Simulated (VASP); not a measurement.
# Rh (an interface model) in VASP: notebook

The runs below take Rh (an interface model) through relaxation of cell and atoms, single point, with r2SCAN.

All numbers are computed with VASP 6.6.1; they aren't measurements. Logs are shortened: lines on timing, memory, paths and dates and some standing lists are left out, and cuts for length are marked.

### Step 1. The structure

The cell holds a interface, 6 atoms: a = 2.690 Å, b = 2.690 Å, c = 13.179 Å, α = 90.00°, β = 90.00°, γ = 120.00°.

The cell was built by a generator and needn't be a form met in nature.

### Step 2. Relaxation of cell and atoms, r2SCAN

INCAR

```
PREC = Accurate
ENCUT = 520
EDIFF = 1E-7
ISMEAR = 1
SIGMA = 0.1
LREAL = F
LASPH = T
NELM = 120
ALGO = Normal
ISIF = 3
LWAVE = F
LCHARG = F
METAGGA = R2SCAN
LMIXTAU = T
IBRION = 2
NSW = 90
EDIFFG = -0.01
LATTICE_CONSTRAINTS = .FALSE. .FALSE. .TRUE.
KPAR = 2
```

KPOINTS

```
Automatic mesh
0
Gamma
  20 20 6
```

POSCAR

```
Rh
1.0
    2.6901735700      0.0000000000      0.0000000000
   -1.3450867900      2.3297586800      0.0000000000
    0.0000000000      0.0000000000     13.1791011800
Rh
6
Direct
    0.0000000000      0.0000000000      0.0000000000
    0.3333330000      0.6666670000      0.1666667200
    0.6666670000      0.3333330000      0.3333334400
    0.0000000000      0.0000000000      0.5000001500
    0.6666670000      0.3333330000      0.6666668700
    0.3333330000      0.6666670000      0.8333335900
```

Potentials or basis: VASP PAW PBE potentials, release 64 (Rh_pv).

On the command line:

```bash
cat potpaw_PBE.64/Rh_pv/POTCAR > POTCAR
mpirun -np 2 vasp_std > vasp.out
```

OUTCAR:

```text
PREC = Accurate
   ENCUT = 520
   EDIFF = 1E-7
   ISMEAR = 1
   LREAL = F
   LASPH = T
   NELM = 120
   ISIF = 3
   METAGGA = R2SCAN
   IBRION = 2
   NSW = 90
   EDIFFG = -0.01

 ion  position               nearest neighbor table
   1  0.000  0.000  0.000-   6 2.69   6 2.69   6 2.69   2 2.69   2 2.69   2 2.69
   2  0.333  0.667  0.167-   3 2.69   1 2.69   3 2.69   1 2.69   1 2.69   3 2.69
   3  0.667  0.333  0.333-   4 2.69   2 2.69   2 2.69   4 2.69   4 2.69   2 2.69
   4  0.000  0.000  0.500-   3 2.69   5 2.69   3 2.69   3 2.69   5 2.69   5 2.69
   5  0.667  0.333  0.667-   6 2.69   4 2.69   6 2.69   4 2.69   4 2.69   6 2.69
   6  0.333  0.667  0.833-   1 2.69   1 2.69   1 2.69   5 2.69   5 2.69   5 2.69

  LATTYP: Found a hexagonal cell.
 ALAT       =     2.6901735700
 C/A-ratio  =     4.8989780165

  Lattice vectors:

 A1 = (   2.6901735700,   0.0000000000,   0.0000000000)
 A2 = (  -1.3450867900,   2.3297586800,   0.0000000000)
 A3 = (   0.0000000000,   0.0000000000,  13.1791011800)

Analysis of symmetry for initial positions (statically):
=====================================================================
 Subroutine PRICEL returns:
 Original cell was already a primitive cell.

 Routine SETGRP: Setting up the symmetry group for a
 hexagonal supercell.

 Subroutine GETGRP returns: Found 24 space group operations
 (whereof 12 operations were pure point group operations)
 out of a pool of 24 trial point group operations.

The static configuration has the point symmetry D_3h.
 The point group associated with its full space group is D_6h.

Analysis of symmetry for dynamics (positions and initial velocities):
=====================================================================
 Subroutine PRICEL returns:
 Original cell was already a primitive cell.

 Routine SETGRP: Setting up the symmetry group for a
 hexagonal supercell.

 Subroutine GETGRP returns: Found 24 space group operations
 (whereof 12 operations were pure point group operations)
 out of a pool of 24 trial point group operations.

The dynamic configuration has the point symmetry D_3h.
 The point group associated with its full space group is D_6h.

 Subroutine INISYM returns: Found 24 space group operations
 (whereof 12 operations are pure point group operations),
 and found     1 'primitive' translations

----------------------------------------------------------------------------------------

                                     Primitive cell

  volume of cell :      82.5994

  direct lattice vectors                    reciprocal lattice vectors
     2.690173570  0.000000000  0.000000000     0.371723227  0.214614503  0.000000000
    -1.345086790  2.329758680  0.000000000     0.000000000  0.429229005  0.000000000
     0.000000000  0.000000000 13.179101180     0.000000000  0.000000000  0.075877709

  length of vectors
     2.690173570  2.690173597 13.179101180     0.429229009  0.429229005  0.075877709

  position of ions in fractional coordinates (direct lattice)
     0.000000000  0.000000000  0.000000000
     0.333333000  0.666667000  0.166666720
     0.666667000  0.333333000  0.333333440
     0.000000000  0.000000000  0.500000150
     0.666667000  0.333333000  0.666666870
     0.333333000  0.666667000  0.833333590

  ion indices of the primitive-cell ions
   primitive index   ion index
                 1           1
                 2           2
                 3           3
                 4           4
                 5           5
                 6           6

----------------------------------------------------------------------------------------

 KPOINTS: Automatic mesh

Automatic generation of k-mesh.
 Grid dimensions read from file:
 generate k-points for:   20   20    6

 Generating k-lattice:

  Cartesian coordinates                     Fractional coordinates (reciprocal lattice)
     0.018586161  0.010730725  0.000000000     0.050000000  0.000000000  0.000000000
     0.000000000  0.021461450  0.000000000     0.000000000  0.050000000  0.000000000
     0.000000000  0.000000000  0.012646285     0.000000000  0.000000000  0.166666667

  Length of vectors
     0.021461450  0.021461450  0.012646285

  Shift w.r.t. Gamma in fractional coordinates (k-lattice)
     0.000000000  0.000000000  0.000000000

 Subroutine IBZKPT returns following result:
 ===========================================

 Found    176 irreducible k-points:

 Following reciprocal coordinates:
            Coordinates               Weight
  0.000000  0.000000  0.000000      1.000000
  0.050000 -0.000000  0.000000      6.000000
  0.100000  0.000000  0.000000      6.000000
  0.150000  0.000000  0.000000      6.000000
  0.200000  0.000000  0.000000      6.000000
  0.250000 -0.000000  0.000000      6.000000
[... 16 lines left out ...]
  0.200000  0.100000  0.000000     12.000000
  0.250000  0.100000  0.000000     12.000000
 [... further k-points ...]
   k-points           NKPTS =    176   k-points in BZ     NKDIM =    176   number of bands    NBANDS=     54
   number of dos      NEDOS =    301   number of ions     NIONS =      6
   total plane-waves  NPLWV =  39200
   dimension x,y,z NGX =    20 NGY =   20 NGZ =   98
   dimension x,y,z NGXF=    40 NGYF=   40 NGZF=  196
   ions per type =               6
   NGX,Y,Z   is equivalent  to a cutoff of  12.36, 12.36, 12.36 a.u.
   NGXF,Y,Z  is equivalent  to a cutoff of  24.72, 24.72, 24.72 a.u.
 SYSTEM =  unknown system
   PREC   = accura    normal or accurate (medium, high low for compatibility)
   ISTART =      0    job   : 0-new  1-cont  2-samecut
   ICHARG =      2    charge: 1-file 2-atom 10-const
   ISPIN  =      1    spin polarized calculation?
   LNONCOLLINEAR =      F non collinear calculations
   LSORBIT =      F    spin-orbit coupling
   LASPH  =      T    aspherical Exc in radial PAW
   ENCUT  =  520.0 eV  38.22 Ry    6.18 a.u.   5.00  5.00 24.50*2*pi/ulx,y,z
   NELM   =    120;   NELMIN=  2; NELMDL= -5     # of ELM steps
   EDIFF  = 0.1E-06   stopping-criterion for ELM
   LREAL  =      F    real-space projection
   EDIFFG = -.1E-01   stopping-criterion for IOM
   NSW    =     90    number of steps for IOM
   IBRION =      2    ionic relax: 0-MD 1-quasi-New 2-CG
   NFREE  =      1    steps in history (QN), initial steepest desc. (CG)
   ISIF   =      3    stress and relaxation
   ISYM   =      2    0-nonsym 1-usesym 2-fastsym
   POTIM  = 0.5000    time-step for ionic-motion
   TEBEG  =    0.0;   TEEND  =   0.0 temperature during run
   PSTRESS=    0.0 pullay stress
   NELECT =      90.0000    total number of electrons
   NUPDOWN=      -1.0000    fix difference up-down
   EMIN   =  10.00;   EMAX   =-10.00  energy-range for DOS
   EFERMI =   0.00;   METHOD = LEGACY
   ISMEAR =     1;   SIGMA  =   0.10  broadening in eV -4-tet -1-fermi 0-gaus
   EFERMI_NEDOS =   21; number of points for ismear=-14 and -15
   IALGO  =     38    algorithm
   IMIX   =      4    mixing-type and parameters
     AMIX     =   0.40;   BMIX     =  1.00
     AMIX_MAG =   1.60;   BMIX_MAG =  1.00
  volume/ion in A,a.u.               =      13.77        92.90
  Fermi-wavevector in a.u.,A,eV,Ry     =   1.684599  3.183431 38.611638  2.837875
  Thomas-Fermi vector in A             =   2.767593
   LORBIT       =      0    0 simple, 1 ext, 2 COOP (PROOUT), +10 PAW based schemes
   METAGGA = R2SCAN    functional components
   LHFCALC =     F    Hartree Fock is set to
   AEXX    =    0.0000 exact exchange contribution
   IVDW    =     0    specifies the selected vdW correction
   LEPSILON=     F    determine dielectric tensor
   LRPA    =     F    only Hartree local field effects (RPA)
 conjugate gradient relaxation of ions
 non-spin polarized calculation
 Methfessel and Paxton  Order N= 1 SIGMA  =   0.10
  energy-cutoff  :      520.00
  volume of cell :       82.60
 maximum number of plane-waves:      2259
 NGX is ok and might be reduce to    20
   NGX =  9   NGY =  9   NGZ = 49

--------------------------------------- Ionic step        1  -------------------------------------------

 number of electron      90.0000010 magnetization

 Free energy of the ion-electron system (eV)
  ---------------------------------------------------
  ext. energy  EPLUGINS =         0.00000000
  ---------------------------------------------------
  free energy    TOTEN  =      -144.73782944 eV

  energy without entropy =     -144.73831507  energy(sigma->0) =     -144.73799131

------------------------ aborting loop because EDIFF is reached ----------------------------------------

  FORCE on cell =-STRESS in cart. coord.  units (eV):
  Direction    XX          YY          ZZ          XY          YZ          ZX
  --------------------------------------------------------------------------------------
  -------------------------------------------------------------------------------------
  Total        0.2265135      0.2265135      0.2096858     -0.0000000      0.0000000     -0.0000000
  in kB        4.3936718      4.3936719      4.0672653     -0.0000000      0.0000000     -0.0000000
  external PRESSURE =       4.2848697 kB  Pullay stress =       0.0000000 kB
[... 145 lines left out ...]
  energy  without entropy=     -144.7416609846  energy(sigma->0) =     -144.74129562

--------------------------------------- Ionic step        5  -------------------------------------------

 number of electron      90.0000008 magnetization

 Free energy of the ion-electron system (eV)
  ---------------------------------------------------
  ext. energy  EPLUGINS =         0.00000000
  ---------------------------------------------------
  free energy    TOTEN  =      -144.74122811 eV

  energy without entropy =     -144.74177093  energy(sigma->0) =     -144.74140905

 E-fermi :  11.7196     XC(G=0): -15.1889

 val. band max:       11.7191124557   @ k =   0.5000  -0.0000   0.3333
 cond. band min:      11.7223442877   @ k =   0.3000   0.1500   0.0000
 fundamental gap:      0.0032318320
 Fermi energy:        11.7196373890

 k-point     1 :       0.0000    0.0000    0.0000
  band No.  band energies     occupation
      1     -36.8661      2.00000
      2     -36.7073      2.00000
      3     -36.6415      2.00000
      4     -36.2978      2.00000
      5     -36.2676      2.00000
      6     -36.1935      2.00000
[... 1357 lines left out ...]
     53      15.3103      0.00000
     54      19.7553      0.00000

 [... further k-points ...]

------------------------ aborting loop because EDIFF is reached ----------------------------------------

  FORCE on cell =-STRESS in cart. coord.  units (eV):
  Direction    XX          YY          ZZ          XY          YZ          ZX
  --------------------------------------------------------------------------------------
  -------------------------------------------------------------------------------------
  Total        0.1394358      0.1394358      0.0077381     -0.0000000     -0.0000000      0.0000000
  in kB        2.7022437      2.7022438      0.1499626     -0.0000000     -0.0000000      0.0000000
  external PRESSURE =       1.8514833 kB  Pullay stress =       0.0000000 kB
[... 21 lines left out ...]
  FREE ENERGIE OF THE ION-ELECTRON SYSTEM (eV)
  ---------------------------------------------------
  free  energy   TOTEN  =      -144.7412281101 eV

  energy  without entropy=     -144.7417709324  energy(sigma->0) =     -144.74140905

 reached required accuracy - stopping structural energy minimisation
```

Run time: 85 min. Hardware: 2 MPI ranks of Intel Xeon Platinum 8559C (Emerald Rapids), shared host; peak memory 0.6 GiB.

Results:

```yaml
Free_energy: -144.7412 eV
Relaxed_volume: 13.78 Å³/atom
Relaxed_cell: a = 2.690 Å, b = 2.690 Å, c = 13.191 Å, α = 90.00°, β = 90.00°, γ = 120.00°
Space_group_after_relaxing_to_0.05_Å: P6_3/mmc (No. 194)
Energy_gained_by_relaxing: 0.6 meV/atom
Ionic_steps: 5
Pressure_after_relaxing: 0.2 GPa
Band_gap_on_the_k_mesh: none (metal or under the smearing width)
```

Stress tensor (GPa, compression positive):
```
0.27 0.00 0.00
0.00 0.27 0.00
0.00 0.00 0.01
```

Step by step:
```tsv
step	energy change (eV)	largest force (eV/Å)	pressure (GPa)	volume (Å³)
1	0.0000	0.1782	0.43	82.60
2	-0.0033	0.0143	-0.04	82.74
3	-0.0033	0.0107	-0.05	82.74
4	-0.0033	0.0133	0.43	82.60
5	-0.0034	0.0011	0.19	82.67
```

Final structure:
```xyz
6
Lattice="2.6902 0.0000 0.0000 -1.3451 2.3298 0.0000 0.0000 0.0000 13.1907" Properties=species:S:1:pos:R:3 pbc="T T T"
Rh    0.0000    0.0000    0.0000
Rh    0.0000    1.5532    2.2078
Rh    1.3451    0.7766    4.3876
Rh    0.0000    0.0000    6.5954
Rh    1.3451    0.7766    8.8032
Rh    0.0000    1.5532   10.9830
```

Caveat: the PAW data sets were made with another functional, which shifts forces and pressure a little.

### Step 3. Single point, r2SCAN

INCAR

```
SYSTEM = Rh
PREC = Accurate ; ENCUT = 520
EDIFF = 1E-7 ; ISMEAR = 1
SIGMA = 0.1 ; LREAL = .False.
LASPH = .True. ; NELM = 60
ALGO = Normal ; ISIF = 2
LWAVE = .False. ; LCHARG = .True.
METAGGA = R2SCAN ; LMIXTAU = .True.
LVHAR = .True. ; NBANDS = 54
KPAR = 2
```

KPOINTS

```
regular mesh
0
Gamma
  20 20 6
  0 0 0
```

POSCAR

```
Rh                                      
1.0
    2.6901735700      0.0000000000      0.0000000000
   -1.3450867900      2.3297586800      0.0000000000
    0.0000000000      0.0000000000     13.1907421358
  Rh            
     6
Direct
     0.0000000000000000    0.0000000000000000    0.0000000000000000
     0.3333330000000032    0.6666669999999968    0.1673735100784642
     0.6666669999999968    0.3333330000000032    0.3326266499215348
     0.0000000000000000    0.0000000000000000    0.5000001499999982
     0.6666669999999968    0.3333330000000032    0.6673736600784624
     0.3333330000000032    0.6666669999999968    0.8326267999215401
```

Potentials or basis: VASP PAW PBE potentials, release 64 (Rh_pv).

On the command line:

```bash
cat potpaw_PBE.64/Rh_pv/POTCAR > POTCAR
mpirun -np 2 vasp_std > vasp.out
```

It took 31 min on 2 MPI ranks of Intel Xeon Platinum 8559C (Emerald Rapids), shared host; peak memory 0.58 GiB.

Results (log left out):

```
Free energy            : -144.7413 eV
Pressure               : 0.2 GPa
Band gap on the k mesh : none (metal or under the smearing width)
```

Stress tensor (GPa, compression positive):
```
0.27 0.00 0.00
0.00 0.27 0.00
0.00 0.00 0.02
```

Levels at points of the mesh, in eV from the Fermi level:
```
           k point  band 40  band 41  band 42  band 43  band 44  band 45  band 46  band 47  band 48  band 49
(0.00, 0.00, 0.00)    -2.00    -1.96    -1.35    -1.35    -1.31    -1.31    -0.91    -0.91    -0.33    -0.33
(0.50, 0.00, 0.00)    -0.06    -0.05     0.50     0.56     0.63     0.63     0.77     0.87     0.93     2.00
(0.00, 0.00, 0.50)    -2.85    -1.31    -1.31    -1.31    -1.31    -0.72    -0.72    -0.72    -0.72    -0.14
(0.50, 0.00, 0.50)     0.23     0.58     0.58     0.65     0.65     0.71     0.71     0.88     0.88     1.96
```

Caveat: the PAW data sets were made with another functional, which shifts forces and pressure a little.
